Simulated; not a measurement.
Method: DFT PBE, scalar-relativistic, plane waves, PAW, and for the lanthanide a 4f-in-core norm-conserving potential. All cells share a 770 eV cutoff and Γ-centred k meshes spaced at most about 0.3 Å⁻¹ (about 0.25 or finer for metals, 2π included). No spin polarisation.

All energies are static (0 K, no zero-point motion).

Two forms of Sr4Er were relaxed alike.

A.

Space group P6/mmm (No. 191). a = 8.011 Å, b = 8.011 Å, c = 6.474 Å, α = 90.00°, β = 90.00°, γ = 120.00°
```
atom  site  symmetry       x       y       z
  Sr    3g       mmm  0.5000  0.0000  0.5000
  Sr    1b     6/mmm  0.0000  0.0000  0.5000
  Er    1a     6/mmm  0.0000  0.0000  0.0000
```

B.

Space group R-3m:H (No. 166). a = 8.971 Å, b = 8.971 Å, c = 12.206 Å, α = 90.00°, β = 90.00°, γ = 120.00°
```json
{"atom": "Sr", "site": "9e", "symmetry": ".2/m", "x": "0.1667", "y": "0.3333", "z": "0.3333"}
{"atom": "Sr", "site": "3a", "symmetry": "-3m", "x": "0.0000", "y": "0.0000", "z": "0.0000"}
{"atom": "Er", "site": "3b", "symmetry": "-3m", "x": "0.3333", "y": "0.6667", "z": "0.1667"}
```

Problem. Which form is favoured at zero pressure, and by what margin per atom?

Solution. B is lower, by 0.34 eV/atom. A has space group P6/mmm (No. 191), 72.0 Å³/atom and no gap on its mesh; B has space group R-3m (No. 166), 56.7 Å³/atom and no gap. Counting all near atoms (those within 1.25 times the shortest distance at each site; a plus sign parts nearer from farther groups; a slash parts the counts of unlike sites), A has Sr 6/2+6, Er 2 and B has Sr 2/12+6, Er 6. The denser one is the lower, and pressure would at first widen the difference. Even the lower one lies +0.60 eV/atom against the reference forms of the elements (uncorrected), so neither is stable at this level. In A, around Sr on a site of symmetry mmm lie 6 Sr at 4.01 Å; Sr on a site of symmetry 6/mmm is surrounded by 2 Er at 3.24 Å and 6 Sr at 4.01 Å; Er is surrounded by 2 Sr at 3.24 Å. In B, around Sr on a site of symmetry 2/m lie 2 Er at 3.29 Å, 6 Sr at 4.49 Å and 6 Sr at 4.82 Å; Sr on a site of symmetry -3m is surrounded by 6 Sr at 4.49 Å and 6 Sr at 4.82 Å; Er has 6 Sr at 3.29 Å. Both come from invented guesses.

Cells relaxed within their symmetry can be saddle points.

The lanthanide is trivalent by construction, without f bands, f moments or other valences.
